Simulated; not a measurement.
SnCl₂ in the CdI2-type structure, relaxed with r2SCAN+rVV10: space group P-3m1 (No. 164), trigonal; conventional cell a = 4.230 Å, c = 5.734 Å, 29.62 Å³ an atom. Around Sn lie 6 Cl at 2.86 Å; around Cl lie 3 Sn at 2.86 Å. One-shot G0W0@PBE in a PAW code on a 6×6×2 mesh (contour deformation, no spin-orbit coupling), from a PBE gap of 2.044 eV over the mesh points (the G0W0 gap is indirect on the mesh); the number N of bands summed and the screening cutoff rise together. (Calculated; spin-unpolarised; the phase may be known or hypothetical.)

```tsv
N	cutoff (eV)	1000/N	G0W0 gap (eV)
158	80	6.329	3.117
348	140	2.874	3.258
```

**Question.** Lay a straight line in 1000/N through these rows.

**Answer.** The slope is -0.0408 eV per unit of 1000/N and the intercept 3.375 eV.

**Question.** Predict the gap at N = 628 (210 eV).

**Answer.** 3.375 + (-0.0408) × 1.592 = 3.310 eV; the run gives 3.360 eV, +0.050 eV from the line.

**Question.** With that run's result added, what limit do the last two rows suggest?

**Answer.** Their slope is (3.360 − 3.258)/(1.592 − 2.874) = -0.0796, which meets 1/N = 0 at 3.49 eV, against 3.375 eV from the first line. The slope steepens, so 1/N isn't yet asymptotic and the true limit probably lies higher still; the k mesh isn't extrapolated.

No spin-orbit coupling is included; it can move band edges with weight on the heavy atoms by tenths of an eV.

Timing: 3 timed runs behind this (inputs of 3 atoms) needed 35 s to 15 min of wall time each, on 2 threads of Arm Neoverse V2. Launch command: `dft run input.yaml --threads 2 --pin off --max-ram 3686MiB --backend cpu --events-out ev --progress --plain --runs-dir out`. The hosts were shared, so the times are rough. The program was a development build.
